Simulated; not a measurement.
Theory: DFT PBE, scalar-relativistic, plane waves, PAW. Settings: cutoff 420 eV, Γ-centred meshes spaced at most about 0.3 Å⁻¹, and about 0.25 Å⁻¹ or finer for metals (2π included), Gaussian smearing. No spin polarisation.

Each guess is relaxed in cell and atoms at zero pressure, on a coarse mesh first where it starts far from rest and then on a converged one. The steps can't lower the symmetry of the start, but it can rise. Energies are static (0 K, no zero-point motion).

Two unrelaxed guesses for B3P:

Guess 1.

```yaml
crystal:
  lattice:
    - [0.00000, 2.82958, 2.82958]
    - [2.82958, 0.00000, 2.82958]
    - [2.82958, 2.82958, 0.00000]
  atoms:
    - { symbol: B, position: [0.75000, 0.75000, 0.75000] }
    - { symbol: B, position: [0.50000, 0.50000, 0.50000] }
    - { symbol: B, position: [0.25000, 0.25000, 0.25000] }
    - { symbol: P, position: [0.00000, 0.00000, 0.00000] }
```

Guess 2.

```yaml
crystal:
  lattice:
    - [4.59433, 0.00000, 0.00000]
    - [0.00000, 4.59433, 0.00000]
    - [0.00000, 0.00000, 4.59433]
  atoms:
    - { symbol: B, position: [0.29478, 0.00000, 0.00000] }
    - { symbol: B, position: [0.70522, 0.00000, 0.00000] }
    - { symbol: B, position: [0.00000, 0.29478, 0.00000] }
    - { symbol: B, position: [0.00000, 0.70522, 0.00000] }
    - { symbol: B, position: [0.00000, 0.00000, 0.29478] }
    - { symbol: B, position: [0.00000, 0.00000, 0.70522] }
    - { symbol: P, position: [0.00000, 0.00000, 0.00000] }
    - { symbol: P, position: [0.50000, 0.50000, 0.50000] }
```

Question: Which guess leads to the lower structure, and by how much?

Answer: Guess 1 ends lower, by 0.44 eV/atom. Guess 1: Fm-3m at 11.3 Å³/atom → Fm-3m (BiF3 (D0_3) type) at 8.2 Å³/atom; Guess 2: Pm-3m at 12.1 Å³/atom → Pm-3m at 18.6 Å³/atom. Counting B atoms around P (those within 1.25 times the shortest such distance or 1.15 times the sum of covalent radii; a plus sign parts nearer from farther groups; the shortest distance is added where it is long for a bond; a slash parts the counts of unlike sites), the end of guess 1 has P 8+6 and the end of guess 2 has P 6/24 from 3.8 Å. The end of guess 2 holds B–B pairs (shortest 1.58 Å); in the end of guess 1 the shortest B–B distance is 2.20 Å, near bonding range too. End of guess 1. Conventional cell: a = 5.083 Å. B on a site of symmetry -43m has 4 B at 2.20 Å, 4 P at 2.20 Å and 6 B at 2.54 Å; B on a site of symmetry m-3m is surrounded by 8 B at 2.20 Å and 6 P at 2.54 Å; P has 8 B at 2.20 Å and 6 B at 2.54 Å. End of guess 2. Conventional cell: a = 5.298 Å. B is surrounded by 1 B at 1.58 Å, 1 P at 1.86 Å, 4 B at 2.63 Å, 1 P at 3.44 Å, 1 B at 3.72 Å, 4 P at 3.83 Å and 8 B at 3.91 Å; around P on its first site lie 6 B at 1.86 Å; P on its second site has 24 B at 3.83 Å (long contacts).

Ends held by symmetry can be saddle points. Neither end is the lowest form computed: that has space group C2 (No. 5) and lies 1.60 eV/atom below the better end. Even the lowest of the cells shown lies +1.73 eV/atom against the elements. Some types were kept out of the candidates beforehand, so the set may lack a known form.
